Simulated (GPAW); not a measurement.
# Settings that the conductance of H2 in line between two K chains needs, part 2 of 3

Wanted: a convergence study of zero-bias transport through H2 in line between two K chains, with run times.

GPAW 26.7.0; GPAW LCAO, PAW setups; Landauer transmission from Green's functions with principal layers (ASE), zero bias.

So far, conductance (G₀): step 2 (base settings) 0.438; step 3 (k-points along the lead 2) 0.437; step 4 (k-points along the lead 4) 0.438; step 5 (k-points along the lead 8) 0.438; step 6 (k-points along the lead 30) 0.438.

## (8) Energy step: de = 0.2

The thermal integrals interpolate T(E), so the step must resolve what lies within a few kT of the Fermi level.

This step: GPAW LCAO, PAW setups; Landauer transmission from Green's functions with principal layers (ASE), zero bias (GPAW 26.7.0).

Contents of run.py:

```python
import json
import numpy as np
from ase import Atoms
from ase.transport.calculators import TransportCalculator
from gpaw import GPAW, FermiDirac
from gpaw.lcao.tools import get_lcao_hamiltonian
from scipy.linalg import eigh

# The junction with lead layers at both ends, along the third cell vector
device = Atoms(
    ['K', 'K', 'K', 'K', 'K', 'H', 'H', 'K', 'K', 'K', 'K', 'K'],
    positions=[
        [4.50000, 4.50000, 2.05000],
        [4.50000, 4.50000, 6.15000],
        [4.50000, 4.50000, 10.25000],
        [4.50000, 4.50000, 14.35000],
        [4.50000, 4.50000, 18.45000],
        [4.50000, 4.50000, 20.63580],
        [4.50000, 4.50000, 21.48580],
        [4.50000, 4.50000, 23.67160],
        [4.50000, 4.50000, 27.77160],
        [4.50000, 4.50000, 31.87160],
        [4.50000, 4.50000, 35.97160],
        [4.50000, 4.50000, 40.07160]],
    cell=[[9.0, 0.0, 0.0], [0.0, 9.0, 0.0], [0.0, 0.0, 42.1216]],
    pbc=True)

# One principal layer of the lead: the first 3 atoms of the device
lead = Atoms(
    ['K', 'K', 'K'],
    positions=[
        [4.50000, 4.50000, 2.05000],
        [4.50000, 4.50000, 6.15000],
        [4.50000, 4.50000, 10.25000]],
    cell=[[9.0, 0.0, 0.0], [0.0, 9.0, 0.0], [0.0, 0.0, 12.3]],
    pbc=True)

settings = dict(mode='lcao', basis='szp(dzp)', xc='LDA', h=0.2,
                occupations=FermiDirac(0.1), maxiter=250,
                mixer=dict(beta=0.1, nmaxold=8, weight=100.0),
                convergence=dict(density=0.0001))
energies = np.arange(-2, 2 + 1e-9, 0.2)
eta = 0.0001
n1, n2 = 1, 1
# k and -k transmit alike, so half of the mesh across the current serves
mesh = [(i, j) for i in range(n1) for j in range(n2) if (i, j) <= (-i % n1, -j % n2)]
weights = np.array([1 if (i, j) == (-i % n1, -j % n2) else 2 for i, j in mesh]) / (n1 * n2)

# [... helper functions left out ...]
fermi_lead = ground_state(lead, (1, 1, 9), 'lead.txt')
fermi_device = ground_state(device, (1, 1, 2), 'device.txt')
# [... loop over the mesh left out, but for ...]
        # Shift the lead onto the potential of the device's first layer
        shift = ((H[:, 0, 0] - H0[:, 0, 0]) / S0[0, 0]).real.mean()
# [...]
kT = 8.617333e-5 * 500
bias = [0.1, 0.2, 0.5, 1.0, 1.5, 2.0]
# [... integrals and printing left out ...]
```

Launch:

```console
$ OMP_NUM_THREADS=1 OPENBLAS_NUM_THREADS=2 python run.py
```

The log of the run:

```text
basis functions: device 118, principal layer 33
Fermi level: lead -1.8850 eV, device -1.8164 eV; lead shifted by 0.0030 eV
largest coupling past the next layer 3.39e-07 eV, largest misfit of the first layer 0.017 eV
  E-E_F (eV)   T (one spin)  channels
    -2.000    8.3878e-12    0.0000
    -1.800    7.3887e-12    0.0000
    -1.600    6.4185e-12    0.0000
    -1.400    5.4840e-12    0.0000
    -1.200    4.5955e-12    0.0000
    -1.000    3.7765e-12    0.0000
    -0.800    3.0776e-12    0.0000
    -0.600    3.0449e-01    1.0000
    -0.400    4.4364e-01    1.0000
    -0.200    4.8848e-01    1.0000
    -0.000    4.4414e-01    1.0000
     0.200    3.2420e-01    1.0000
     0.400    2.5277e-01    1.0000
     0.600    2.2350e-01    1.0000
     0.800    2.0670e-01    1.0000
     1.000    1.9259e-01    1.0000
     1.200    1.8515e-01    1.0000
     1.400    1.9230e-01    1.0000
     1.600    6.7894e-02    1.0000
     1.800    1.9431e+00    2.0000
     2.000    1.9611e+00    3.0000
conductance at 500 K: 0.43114 G0 a cell; thermopower 11.68 uV/K
current from the zero-bias T(E) at 0.1 V: 3.3331 uA
current from the zero-bias T(E) at 0.2 V: 6.6272 uA
current from the zero-bias T(E) at 0.5 V: 16.081 uA
current from the zero-bias T(E) at 1.0 V: 29.556 uA
current from the zero-bias T(E) at 1.5 V: 36.853 uA
current from the zero-bias T(E) at 2.0 V: 40.801 uA
```

Run time: 2.4 min. Hardware: 2 threads of Intel Xeon Platinum 8259CL at 2.50GHz (Skylake/Cascade Lake), shared host; peak memory 1.4 GiB.

Numbers from this step:

| Quantity | Value |
| --- | --- |
| conductance | 0.4311 G₀ |
| thermopower | 11.68 μV/K |
| shift that aligns the lead | 0.002956 eV |

One spin. Transmission, zone mean against energy, zero at the Fermi level:

```tsv
energy (eV)	transmission, zone mean
-2.00	8.4e-12
-1.80	7.4e-12
-1.60	6.4e-12
-1.40	5.5e-12
-1.20	4.6e-12
-1.00	3.8e-12
-0.80	3.1e-12
-0.60	0.304
-0.40	0.444
-0.20	0.488
0.00	0.444
0.20	0.324
0.40	0.253
0.60	0.224
0.80	0.207
1.00	0.193
1.20	0.185
1.40	0.192
1.60	0.0679
1.80	1.94
2.00	1.96
```

Crossings of the lead's bands, unfolded to its shortest repeat. Table of open channels, zone mean by energy, zero at the Fermi level:

```tsv
energy (eV)	open channels, zone mean
-2.00	0
-1.80	0
-1.60	0
-1.40	0
-1.20	0
-1.00	0
-0.80	0
-0.60	1
-0.40	1
-0.20	1
0.00	1
0.20	1
0.40	1
0.60	1
0.80	1
1.00	1
1.20	1
1.40	1
1.60	1
1.80	2
2.00	3
```

Not self-consistent under bias; the bias window is split evenly. The current through one cell, from the zero-bias transmission by bias:

```tsv
bias (V)	current through one cell, from the zero-bias transmission (μA)
0.100	3.33
0.200	6.63
0.500	16.1
1.000	29.6
1.500	36.9
2.000	40.8
```

The conductance, 0.431 G₀, lies 1.5 % below that of the base run.

## (9) Energy step: de = 0.1

Edit run.py of step 8 so:

```diff
@@ -41,3 +41,3 @@
                 convergence=dict(density=0.0001))
-energies = np.arange(-2, 2 + 1e-9, 0.2)
+energies = np.arange(-2, 2 + 1e-9, 0.1)
 eta = 0.0001
```

The log of the run:

```text
basis functions: device 118, principal layer 33
Fermi level: lead -1.8850 eV, device -1.8164 eV; lead shifted by 0.0030 eV
largest coupling past the next layer 3.39e-07 eV, largest misfit of the first layer 0.017 eV
  E-E_F (eV)   T (one spin)  channels
    -2.000    8.3878e-12    0.0000
    -1.900    7.8850e-12    0.0000
    -1.800    7.3887e-12    0.0000
    -1.700    6.8996e-12    0.0000
    -1.600    6.4185e-12    0.0000
    -1.500    5.9462e-12    0.0000
    -1.400    5.4840e-12    0.0000
    -1.300    5.0331e-12    0.0000
    -1.200    4.5955e-12    0.0000
    -1.100    4.1747e-12    0.0000
    -1.000    3.7765e-12    0.0000
    -0.900    3.4097e-12    0.0000
    -0.800    3.0776e-12    0.0000
    -0.700    1.4121e-11    0.0000
    -0.600    3.0449e-01    1.0000
    -0.500    4.1521e-01    1.0000
[...]
1.300    1.8615e-01    1.0000
     1.400    1.9230e-01    1.0000
     1.500    2.0513e-01    1.0000
     1.600    6.7894e-02    1.0000
     1.700    1.5012e+00    2.0000
     1.800    1.9431e+00    2.0000
     1.900    1.9909e+00    2.0000
     2.000    1.9611e+00    3.0000
conductance at 500 K: 0.43606 G0 a cell; thermopower 12.82 uV/K
current from the zero-bias T(E) at 0.1 V: 3.3726 uA
current from the zero-bias T(E) at 0.2 V: 6.7105 uA
current from the zero-bias T(E) at 0.5 V: 16.236 uA
current from the zero-bias T(E) at 1.0 V: 29.858 uA
current from the zero-bias T(E) at 1.5 V: 37.24 uA
current from the zero-bias T(E) at 2.0 V: 41.182 uA
```

Elapsed: 2.6 min, on 2 threads; peak memory 1.4 GiB.

Numbers from this step:

| Property | Result |
| --- | --- |
| conductance | 0.4361 G₀ |
| thermopower | 12.82 μV/K |

One spin. Table of transmission, zone mean by energy, zero at the Fermi level:

```tsv
energy (eV)	transmission, zone mean
-2.00	8.4e-12
-1.90	7.9e-12
-1.80	7.4e-12
-1.70	6.9e-12
-1.60	6.4e-12
-1.50	5.9e-12
-1.40	5.5e-12
-1.20	4.6e-12
-1.10	4.2e-12
-1.00	3.8e-12
-0.90	3.4e-12
-0.80	3.1e-12
-0.70	1.4e-11
-0.60	0.304
-0.50	0.415
-0.40	0.444
-0.30	0.465
-0.20	0.488
-0.10	0.485
0.00	0.444
0.10	0.382
0.20	0.324
0.30	0.281
0.40	0.253
0.50	0.235
0.60	0.224
0.70	0.215
0.80	0.207
0.90	0.199
1.00	0.193
1.10	0.188
1.20	0.185
1.40	0.192
1.50	0.205
1.60	0.0679
1.70	1.50
1.80	1.94
1.90	1.99
2.00	1.96
```

Crossings of the lead's bands, unfolded to its shortest repeat. The open channels, zone mean by energy, zero at the Fermi level:

```tsv
energy (eV)	open channels, zone mean
-2.00	0
-1.90	0
-1.80	0
-1.70	0
-1.60	0
-1.50	0
-1.40	0
-1.20	0
-1.10	0
-1.00	0
-0.90	0
-0.80	0
-0.70	0
-0.60	1
-0.50	1
-0.40	1
-0.30	1
-0.20	1
-0.10	1
0.00	1
0.10	1
0.20	1
0.30	1
0.40	1
0.50	1
0.60	1
0.70	1
0.80	1
0.90	1
1.00	1
1.10	1
1.20	1
1.40	1
1.50	1
1.60	1
1.70	2
1.80	2
1.90	2
2.00	3
```

Not self-consistent under bias; the bias window is split evenly. Current through one cell, from the zero-bias transmission against bias:

```tsv
bias (V)	current through one cell, from the zero-bias transmission (μA)
0.100	3.37
0.200	6.71
0.500	16.2
1.000	29.9
1.500	37.2
2.000	41.2
```

The conductance, 0.436 G₀, lies 0.4 % below that of the base run.

## (10) Varying the energy step: de = 0.025

Edit run.py of step 9 so:

```diff
@@ -41,3 +41,3 @@
                 convergence=dict(density=0.0001))
-energies = np.arange(-2, 2 + 1e-9, 0.1)
+energies = np.arange(-2, 2 + 1e-9, 0.025)
 eta = 0.0001
```

The log of the run:

```text
basis functions: device 118, principal layer 33
Fermi level: lead -1.8850 eV, device -1.8164 eV; lead shifted by 0.0030 eV
largest coupling past the next layer 3.39e-07 eV, largest misfit of the first layer 0.017 eV
  E-E_F (eV)   T (one spin)  channels
    -2.000    8.3878e-12    0.0000
    -1.975    8.2615e-12    0.0000
    -1.950    8.1356e-12    0.0000
[...]
1.975    1.9682e+00    2.0000
     2.000    1.9611e+00    3.0000
conductance at 500 K: 0.438 G0 a cell; thermopower 13.07 uV/K
current from the zero-bias T(E) at 0.1 V: 3.3875 uA
current from the zero-bias T(E) at 0.2 V: 6.7391 uA
current from the zero-bias T(E) at 0.5 V: 16.288 uA
current from the zero-bias T(E) at 1.0 V: 29.961 uA
current from the zero-bias T(E) at 1.5 V: 37.696 uA
current from the zero-bias T(E) at 2.0 V: 41.651 uA
```

It took 2.8 min on 2 threads; peak memory 1.4 GiB.

One spin. The transmission, zone mean by energy, zero at the Fermi level:

```tsv
energy (eV)	transmission, zone mean
-2.000	8.4e-12
-1.900	7.9e-12
-1.800	7.4e-12
-1.700	6.9e-12
-1.600	6.4e-12
-1.500	5.9e-12
-1.400	5.5e-12
-1.300	5.0e-12
-1.200	4.6e-12
-1.100	4.2e-12
-1.000	3.8e-12
-0.900	3.4e-12
-0.800	3.1e-12
-0.700	1.4e-11
-0.600	0.304
-0.500	0.415
-0.400	0.444
-0.300	0.465
-0.200	0.488
-0.150	0.492
-0.100	0.485
0.000	0.444
0.100	0.382
0.200	0.324
0.300	0.281
0.400	0.253
0.500	0.235
0.600	0.224
0.700	0.215
0.800	0.207
0.900	0.199
1.000	0.193
1.100	0.188
1.200	0.185
1.300	0.186
1.400	0.192
1.500	0.205
1.600	0.0679
1.700	1.50
1.800	1.94
1.900	1.99
2.000	1.96
```

The conductance equals that of the base run to 0.2 %.

## (11) Energy step: de = 0.0125

Edit run.py of step 10 so:

```diff
@@ -41,3 +41,3 @@
                 convergence=dict(density=0.0001))
-energies = np.arange(-2, 2 + 1e-9, 0.025)
+energies = np.arange(-2, 2 + 1e-9, 0.0125)
 eta = 0.0001
```

The log of the run:

```text
basis functions: device 118, principal layer 33
Fermi level: lead -1.8850 eV, device -1.8164 eV; lead shifted by 0.0030 eV
largest coupling past the next layer 3.39e-07 eV, largest misfit of the first layer 0.017 eV
  E-E_F (eV)   T (one spin)  channels
    -2.000    8.3878e-12    0.0000
    -1.988    8.3246e-12    0.0000
    -1.975    8.2615e-12    0.0000
[...]
1.987    1.9651e+00    3.0000
     2.000    1.9611e+00    3.0000
conductance at 500 K: 0.4381 G0 a cell; thermopower 13.09 uV/K
current from the zero-bias T(E) at 0.1 V: 3.3883 uA
current from the zero-bias T(E) at 0.2 V: 6.7405 uA
current from the zero-bias T(E) at 0.5 V: 16.29 uA
current from the zero-bias T(E) at 1.0 V: 29.969 uA
current from the zero-bias T(E) at 1.5 V: 37.76 uA
current from the zero-bias T(E) at 2.0 V: 41.717 uA
```

Elapsed: 2.4 min, on 2 threads; peak memory 1.4 GiB.

The conductance equals that of the base run to 0.2 %.

## (12) Convergence in the energy step

The runs and the base run on one axis.

This step: convergence of the conductance (GPAW 26.7.0).

Table of conductance by energy step:

```tsv
energy step (eV)	conductance (G₀)
0.0125	0.438
0.0250	0.438
0.0500	0.438
0.1000	0.436
0.2000	0.431
```

## (13) K-points along the junction cell: kz = 1

The junction cell repeats along the current in the SCF; more points there keep its states from feeling the period.

This step: GPAW LCAO, PAW setups; Landauer transmission from Green's functions with principal layers (ASE), zero bias (GPAW 26.7.0).

Edit run.py of step 11 so:

```diff
@@ -41,3 +41,3 @@
                 convergence=dict(density=0.0001))
-energies = np.arange(-2, 2 + 1e-9, 0.0125)
+energies = np.arange(-2, 2 + 1e-9, 0.05)
 eta = 0.0001
@@ -50,3 +50,3 @@
 fermi_lead = ground_state(lead, (1, 1, 9), 'lead.txt')
-fermi_device = ground_state(device, (1, 1, 2), 'device.txt')
+fermi_device = ground_state(device, (1, 1, 1), 'device.txt')
 # [... loop over the mesh left out, but for ...]
```

The log of the run:

```text
basis functions: device 118, principal layer 33
Fermi level: lead -1.8850 eV, device -1.8203 eV; lead shifted by 0.0051 eV
largest coupling past the next layer 3.39e-07 eV, largest misfit of the first layer 0.017 eV
  E-E_F (eV)   T (one spin)  [channel counts left out]
    -2.000    8.5268e-12
    -1.950    8.2716e-12
    -1.900    8.0179e-12
    -1.850    7.7658e-12
    -1.800    7.5154e-12
    -1.750    7.2668e-12
    -1.700    7.0201e-12
    -1.650    6.7754e-12
    -1.600    6.5328e-12
    -1.550    6.2924e-12
    -1.500    6.0544e-12
    -1.450    5.8188e-12
    -1.400    5.5860e-12
    -1.350    5.3559e-12
    -1.300    5.1290e-12
    -1.250    4.9054e-12
[...]
1.650    7.5616e-06
     1.700    1.4144e+00
     1.750    1.7792e+00
     1.800    1.9309e+00
     1.850    1.9832e+00
     1.900    1.9917e+00
     1.950    1.9819e+00
     2.000    1.9663e+00
conductance at 500 K: 0.44187 G0 a cell; thermopower 12.79 uV/K
current from the zero-bias T(E) at 0.1 V: 3.4172 uA
current from the zero-bias T(E) at 0.2 V: 6.7963 uA
current from the zero-bias T(E) at 0.5 V: 16.404 uA
current from the zero-bias T(E) at 1.0 V: 30.054 uA
current from the zero-bias T(E) at 1.5 V: 37.37 uA
current from the zero-bias T(E) at 2.0 V: 41.311 uA
```

The job ended after 2.4 min (2 threads; peak memory 1.4 GiB).

Numbers from this step:

* conductance: 0.4419 G₀
* thermopower: 12.79 μV/K
* largest misfit of the first principal layer: 0.01734 eV
* shift that aligns the lead: 0.005135 eV
* transmission at the Fermi level (one spin): 0.4488

One spin. Transmission, zone mean against energy, zero at the Fermi level:

```tsv
energy (eV)	transmission, zone mean
-2.00	8.5e-12
-1.90	8.0e-12
-1.80	7.5e-12
-1.70	7.0e-12
-1.55	6.3e-12
-1.45	5.8e-12
-1.35	5.4e-12
-1.25	4.9e-12
-1.15	4.5e-12
-1.05	4.1e-12
-0.90	3.5e-12
-0.80	3.1e-12
-0.70	1.1e-11
-0.60	0.270
-0.50	0.412
-0.40	0.443
-0.25	0.479
-0.15	0.494
-0.05	0.473
0.00	0.449
0.05	0.419
0.15	0.356
0.25	0.303
0.40	0.254
0.50	0.236
0.60	0.224
0.70	0.215
0.80	0.207
0.90	0.199
1.05	0.190
1.15	0.186
1.25	0.184
1.35	0.187
1.45	0.195
1.55	0.203
1.70	1.41
1.80	1.93
1.90	1.99
2.00	1.97
```

Not self-consistent under bias; the bias window is split evenly. Current through one cell, from the zero-bias transmission against bias:

```tsv
bias (V)	current through one cell, from the zero-bias transmission (μA)
0.100	3.42
0.200	6.80
0.500	16.4
1.000	30.1
1.500	37.4
2.000	41.3
```

The conductance, 0.442 G₀, lies 1.0 % above that of the base run.

## (14) K-points along the junction cell: kz = 6

Edit run.py of step 13 so:

```diff
@@ -50,3 +50,3 @@
 fermi_lead = ground_state(lead, (1, 1, 9), 'lead.txt')
-fermi_device = ground_state(device, (1, 1, 1), 'device.txt')
+fermi_device = ground_state(device, (1, 1, 6), 'device.txt')
 # [... loop over the mesh left out, but for ...]
```

The log of the run:

```text
basis functions: device 118, principal layer 33
Fermi level: lead -1.8850 eV, device -1.8163 eV; lead shifted by 0.0028 eV
largest coupling past the next layer 3.39e-07 eV, largest misfit of the first layer 0.017 eV
  E-E_F (eV)   T (one spin)  [channel counts left out]
    -2.000    8.3865e-12
    -1.950    8.1343e-12
    -1.900    7.8838e-12
    -1.850    7.6348e-12
    -1.800    7.3875e-12
    -1.750    7.1420e-12
    -1.700    6.8984e-12
    -1.650    6.6568e-12
    -1.600    6.4173e-12
    -1.550    6.1801e-12
    -1.500    5.9452e-12
    -1.450    5.7127e-12
    -1.400    5.4829e-12
    -1.350    5.2560e-12
    -1.300    5.0321e-12
    -1.250    4.8115e-12
[...]
1.650    1.1146e-05
     1.700    1.5025e+00
     1.750    1.8157e+00
     1.800    1.9433e+00
     1.850    1.9862e+00
     1.900    1.9909e+00
     1.950    1.9785e+00
     2.000    1.9611e+00
conductance at 500 K: 0.43753 G0 a cell; thermopower 13.03 uV/K
current from the zero-bias T(E) at 0.1 V: 3.3839 uA
current from the zero-bias T(E) at 0.2 V: 6.7322 uA
current from the zero-bias T(E) at 0.5 V: 16.275 uA
current from the zero-bias T(E) at 1.0 V: 29.919 uA
current from the zero-bias T(E) at 1.5 V: 37.331 uA
current from the zero-bias T(E) at 2.0 V: 41.272 uA
```

Run time: 3.5 min. Hardware: 2 threads; peak memory 1.4 GiB.

This step gave:

- conductance: 0.4375 G₀
- thermopower: 13.03 μV/K
- largest misfit of the first principal layer: 0.01746 eV
- shift that aligns the lead: 0.002843 eV
- transmission at the Fermi level (one spin): 0.4441

One spin. Transmission, zone mean against energy, zero at the Fermi level:

```tsv
energy (eV)	transmission, zone mean
-2.000	8.4e-12
-1.800	7.4e-12
-1.600	6.4e-12
-1.400	5.5e-12
-1.200	4.6e-12
-1.000	3.8e-12
-0.800	3.1e-12
-0.600	0.305
-0.400	0.444
-0.200	0.488
-0.150	0.492
0.000	0.444
0.200	0.324
0.400	0.253
0.600	0.223
0.800	0.207
1.000	0.193
1.200	0.185
1.400	0.192
1.600	0.0666
1.800	1.94
2.000	1.96
```

Not self-consistent under bias; the bias window is split evenly. Current through one cell, from the zero-bias transmission against bias:

```tsv
bias (V)	current through one cell, from the zero-bias transmission (μA)
0.100	3.38
0.200	6.73
0.500	16.3
1.000	29.9
1.500	37.3
2.000	41.3
```

The conductance equals that of the base run to 0.2 %.

## (15) Convergence in the k-points along the junction cell

The runs and the base run on one axis.

This step: convergence of the conductance (GPAW 26.7.0).

The conductance by k-points along the junction cell:

```tsv
k-points along the junction cell	conductance (G₀)
1.00	0.442
2.00	0.438
6.00	0.438
```

(Continued in part 3 of 3.)

[Logs are printed without paths, hosts, clocks, repeated set-up lines and the standing remarks that a program may print on its own settings, such as how far it seeks lower states.]

[Hosts, paths, dates, database ids (printed as entryN), source tags and the programs' standing remarks are cut or masked in the printed files.]
